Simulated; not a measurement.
All numbers below come from an electronic-structure code, DFT PBE, scalar-relativistic, plane waves, PAW. Settings: cutoff 420 eV, Γ-centred meshes spaced at most about 0.3 Å⁻¹, and about 0.25 Å⁻¹ or finer for metals (2π included), Gaussian smearing. No spin polarisation in the final relaxations.

These are static total energies at zero pressure.

Compare these two cells of Zr2ZnN, each relaxed at this level.

A.

```xyz
4
Lattice="-2.4825 2.4825 3.0656 2.4825 -2.4825 3.0656 2.4825 2.4825 -3.0656" Properties=species:S:1:pos:R:3 pbc="T T T"
Zr    0.0000    2.4825    0.0000
Zr    2.4825    0.0000    0.0000
Zn    0.0000    0.0000    3.0656
N     0.0000    0.0000    0.0000
```

B.

```xyz
8
Lattice="5.0991 0.0000 0.0000 -2.5496 4.4160 0.0000 0.0000 0.0000 8.2865" Properties=species:S:1:pos:R:3 pbc="T T T"
Zr    0.0000    2.9440    4.1432
Zr    2.5496    1.4720    4.1432
Zr    0.0000    0.0000    0.0000
Zr    0.0000    0.0000    4.1432
Zn    0.0000    2.9440    0.0000
Zn    2.5496    1.4720    0.0000
N     0.0000    0.0000    2.0831
N     0.0000    0.0000    6.2034
```

**Question.** Which would you expect to be lower, and how large is the difference?

**Answer.** A is lower, by 97 meV/atom. A has space group I4/mmm (No. 139), 18.9 Å³/atom and no gap on its mesh; B has space group P6/mmm (No. 191), 23.3 Å³/atom and no gap. Counting Zn or Zr atoms around N (for each partner element, those within 1.25 times its shortest distance or 1.15 times the sum of covalent radii, where it is the nearest in units of that sum or under 1.3), A has N 4 and B has N 2. The denser one is the lower, and pressure would at first widen the difference. Even the lower one lies +0.57 eV/atom against the reference forms of the elements (uncorrected), so neither is stable at this level. In A, Zr has 2 N at 2.48 Å, 2 Zn at 2.48 Å, 2 Zr at 3.07 Å and 4 Zr at 3.51 Å; Zn has 4 Zr at 2.48 Å; N has 4 Zr at 2.48 Å. In B, Zr on a site of symmetry -6m2 has 6 Zr at 2.94 Å; Zn has 3 Zn at 2.94 Å and 3 Zr at 2.94 Å; N has 2 Zr at 2.06–2.08 Å; 2 more sites not described. Both come from invented guesses. A third cell relaxed alike, in P4/mmm, lies 0.47 eV/atom below the lower of the two.

Cells relaxed within their symmetry can be saddle points.

Timing: 3 of the runs behind this (PBE cell relaxation; inputs of 4 to 8 atoms) took 5.2 to 6.1 min of wall time each, on one thread of Intel Xeon at 2.5 GHz (Skylake/Cascade Lake). Launch command: `dft run input.yaml --threads 1 --pin off --max-ram 2560MiB --backend cpu --events-out ev --progress --plain --runs-dir out`. The hosts were shared, so the times are rough. The program was a development build.
